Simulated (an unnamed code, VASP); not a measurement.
Two plane-wave programs on SrTe

```xyz
2
Lattice="0.0000 3.7248 3.7248 3.7248 0.0000 3.7248 3.7248 3.7248 0.0000" Properties=species:S:1:pos:R:3 pbc="T T T"
Sr    0.0000    0.0000    0.0000
Te    1.8624    1.8624    1.8624
```

Alike in both runs: task single point; functional r2SCAN; k mesh 4 × 4 × 4; no spin polarisation.

|  | VASP | unnamed code |
| --- | --- | --- |
| version | VASP 6.6.1 | unnamed code |
| potentials or method | VASP PAW PBE potentials, release 64 (Sr_sv, Te) | plane waves |
| plane-wave cutoff (eV) | 520 | 500 |
| occupations | gaussian, width 0.01 eV | fixed |
| valence electrons in the cell | 16 | 26 |

|  | VASP | unnamed code | unnamed code less VASP |
| --- | --- | --- | --- |
| gap on the k mesh at the Fermi level (eV) | 3.23 | 3.23 | -0.004 |
| pressure (GPa) | 0.0 | 0.0 | -0.06 |

The two sets of potentials don't hold the same shells in valence.

Caveats: the PAW data sets were made with another functional, which shifts forces and pressure a little (VASP); spin-orbit coupling is left out, which moves the levels of the heavy elements. r2SCAN opens gaps a little over a GGA but as a rule still falls short of measured ones. A k mesh can miss the band edges.

How long it took:

- unnamed code: 3.5 s of wall time on 4 threads (processor not recorded), started by `dft run input.yaml --threads 4 --pin off --max-ram 3686MiB --backend cpu --events-out ev --progress --plain --runs-dir out`.

Each time is that of a single run on a shared host, so it is rough. A time includes anything else that the run computed. The unnamed code was a development build.
